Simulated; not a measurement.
## Be3N2 — coordination and 14N quadrupole coupling

Cell: an entry of the Crystallography Open Database (COD) whose atoms were relaxed with PBE, the cell held.

```cif
data_Be3N2
_symmetry_space_group_name_H-M 'Ia-3'
_symmetry_Int_Tables_number 206
_cell_length_a 8.1452
_cell_length_b 8.1452
_cell_length_c 8.1452
_cell_angle_alpha 90.000
_cell_angle_beta 90.000
_cell_angle_gamma 90.000
loop_
_atom_site_label
_atom_site_type_symbol
_atom_site_symmetry_multiplicity
_atom_site_Wyckoff_symbol
_atom_site_fract_x
_atom_site_fract_y
_atom_site_fract_z
Be Be 48 e 0.3862 0.1455 0.3800
N25 N 24 d 0.4790 0.5000 0.7500
N37 N 8 b 0.2500 0.2500 0.2500
```

One atom of each set is listed; the run and its k-mesh use a cell of 40 atoms with edges of 7.05, 7.05, 7.05 Å.

The numbers come from a DFT calculation (PBE, plane waves and PAW, scalar-relativistic, 420 eV cutoff, Γ-centred 4×4×4 k-points, fixed occupations).

Q(14N) = 20.44 mb.

(1) Rank these N sites by |C_Q|, smallest first.
A. N37: 6 Be at 1.75 Å
B. N25: 6 Be at 1.70–1.79 Å

Results:

(1) B (0.302 MHz, η = 0.37), A (0.623 MHz, η = 0.00).

An axis of threefold or higher order runs through N37, so V_zz lies along it and η is zero. Like point charges on the first shell alone (each adding as 1/d³) would give the same order.

Timing: the run behind this (40 atoms in its input) took 7.7 min on one thread of Arm Neoverse V1, with a peak memory of 1.3 GiB. Command: `dft run input.yaml --threads 1 --pin off --max-ram 3072MiB --backend cpu --events-out ev --progress --plain --runs-dir out`. The host was shared with other jobs. The program was a development build.
